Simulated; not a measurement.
**Molecular dynamics of ThIn3 (AuCu3-type structure)**

Computed with an electronic-structure code (plane waves, PAW, 420 eV cutoff): PBE, scalar-relativistic, no spin polarisation, 2×3×3 k-mesh, Gaussian smearing of 0.05 eV; PAW files: the program's generated set soft_2.

The start was a prototype's sites filled with these elements; the Crystallography Open Database holds the compound in this structure.

A 2×1×1 supercell of the crystal, at a volume where it isn’t at zero pressure (8 atoms) starts from its ideal positions with Maxwell–Boltzmann velocities for 900 K; NVE (no thermostat), time step 2.0 fs.

```yaml
crystal:
  lattice:
    - [9.7351204992, 0.0, 0.0]
    - [0.0, 4.8675602496, 0.0]
    - [0.0, 0.0, 4.8675602496]
  atoms:
    - { symbol: Th, position: [0.0, 0.0, 0.0] }
    - { symbol: In, position: [0.0, 0.5, 0.5] }
    - { symbol: In, position: [0.25, 0.5, 0.0] }
    - { symbol: In, position: [0.25, 0.0, 0.5] }
    - { symbol: Th, position: [0.5, 0.0, 0.0] }
    - { symbol: In, position: [0.5, 0.5, 0.5] }
    - { symbol: In, position: [0.75, 0.5, 0.0] }
    - { symbol: In, position: [0.75, 0.0, 0.5] }
basis:
  ecutwfc: 420
  ecutrho_ratio: 4
kpoints:
  mp_grid: { grid: [2, 3, 3] }
hamiltonian:
  xc: pbe
scf:
  occupations: { method: gaussian, width: 0.05 }
output:
  forces: true
  stress: true
  eigenvalues: true
md:
  timestep: 2.0
  n_steps: 30
  ensemble: nve
  temperature: 900
  initial_velocities: maxwell_boltzmann
  seed: 598554
```

Launched as:
```sh
dft run input.yaml --threads 8 --pin off --max-ram 12288MiB --backend cpu --events-out ev --progress --plain --runs-dir out
```

**Question.** How do temperature, potential energy and pressure develop over the first steps?

**Answer.** Kinetic energy flows into the lattice: the temperature goes from 900 K to 235 K after 60 fs and is still falling, with the potential energy 75 meV/atom over the start. All atoms start at the bottom of their wells, so equipartition hands about half of the kinetic energy to the potential: the mean over the second half of the steps is 448 K against 450 K for an even split, though the first swing isn't over yet. The run is far too short for thermal averages. The temperature counts 3N − 3 degrees of freedom, and the pressure holds the kinetic part.

| t (fs) | T (K) | E_pot − E_pot(0) (meV/atom) | P (GPa) | rms shift (Å) | drift of the conserved energy (meV/atom) |
| --- | --- | --- | --- | --- | --- |
| 0.0 | 900 | 0.0 | -3.61 | 0.000 | 0.00 |
| 2.0 | 899 | 0.1 | -3.61 | 0.008 | 0.00 |
| 4.0 | 896 | 0.5 | -3.60 | 0.015 | 0.00 |
| 6.0 | 890 | 1.1 | -3.59 | 0.023 | 0.00 |
| 8.0 | 883 | 1.9 | -3.58 | 0.031 | 0.00 |
| 10.0 | 873 | 3.0 | -3.56 | 0.038 | 0.00 |
| 12.0 | 862 | 4.3 | -3.54 | 0.046 | 0.00 |
| 14.0 | 848 | 5.9 | -3.52 | 0.053 | 0.00 |
| 16.0 | 832 | 7.7 | -3.49 | 0.061 | 0.00 |
| 18.0 | 815 | 9.7 | -3.46 | 0.068 | 0.00 |
| 20.0 | 795 | 11.9 | -3.42 | 0.076 | 0.00 |
| 22.0 | 774 | 14.3 | -3.38 | 0.083 | 0.00 |
| 24.0 | 751 | 16.9 | -3.34 | 0.090 | 0.00 |
| 26.0 | 726 | 19.7 | -3.30 | 0.097 | 0.00 |
| 28.0 | 700 | 22.6 | -3.25 | 0.104 | 0.00 |
| 30.0 | 673 | 25.7 | -3.20 | 0.110 | 0.01 |
| 32.0 | 644 | 28.9 | -3.15 | 0.117 | 0.01 |
| 34.0 | 615 | 32.3 | -3.10 | 0.123 | 0.01 |
| 36.0 | 585 | 35.7 | -3.04 | 0.130 | 0.01 |
| 38.0 | 554 | 39.2 | -2.99 | 0.136 | 0.01 |
| 40.0 | 522 | 42.7 | -2.94 | 0.142 | 0.01 |
| 42.0 | 491 | 46.3 | -2.88 | 0.148 | 0.01 |
| 44.0 | 459 | 49.8 | -2.83 | 0.153 | 0.01 |
| 46.0 | 428 | 53.4 | -2.77 | 0.159 | 0.02 |
| 48.0 | 397 | 56.9 | -2.72 | 0.164 | 0.02 |
| 50.0 | 367 | 60.3 | -2.67 | 0.169 | 0.02 |
| 52.0 | 338 | 63.6 | -2.62 | 0.173 | 0.02 |
| 54.0 | 310 | 66.7 | -2.57 | 0.178 | 0.02 |
| 56.0 | 283 | 69.8 | -2.53 | 0.182 | 0.02 |
| 58.0 | 258 | 72.6 | -2.48 | 0.186 | 0.02 |
| 60.0 | 235 | 75.3 | -2.44 | 0.190 | 0.03 |

**Question.** At t = 30.0 fs the atoms stand as follows. Give the forces (eV/Å).
```xyz
8
Lattice="9.735 0.000 0.000 0.000 4.868 0.000 0.000 0.000 4.868" Properties=species:S:1:pos:R:3 pbc="T T T"
Th   -0.055   -0.071   -0.034
In    0.052    2.371    2.601
In    2.402    2.504   -0.031
In    2.418   -0.045    2.501
Th    4.825    0.016   -0.057
In    4.867    2.470    2.438
In    7.391    2.538    0.031
In    7.405    0.008    2.379
```

**Answer.** 
```
atom     Fx     Fy     Fz
 Th1   0.57   0.55   0.66
 In2  -0.03  -0.02  -0.73
 In3  -0.08  -0.32   0.23
 In4  -0.21   0.13  -0.40
 Th5   0.43   0.19   0.33
 In6   0.06  -0.11  -0.17
 In7  -0.39  -0.46  -0.03
 In8  -0.35   0.05   0.10
```

Run time: 61 s on 8 threads of Arm Neoverse V1, on a shared host, peak memory 0.99 GiB.

For elements this heavy, spin–orbit coupling would shift levels and gaps; it isn't included here. The k-mesh is coarse, so small energy differences aren't converged.
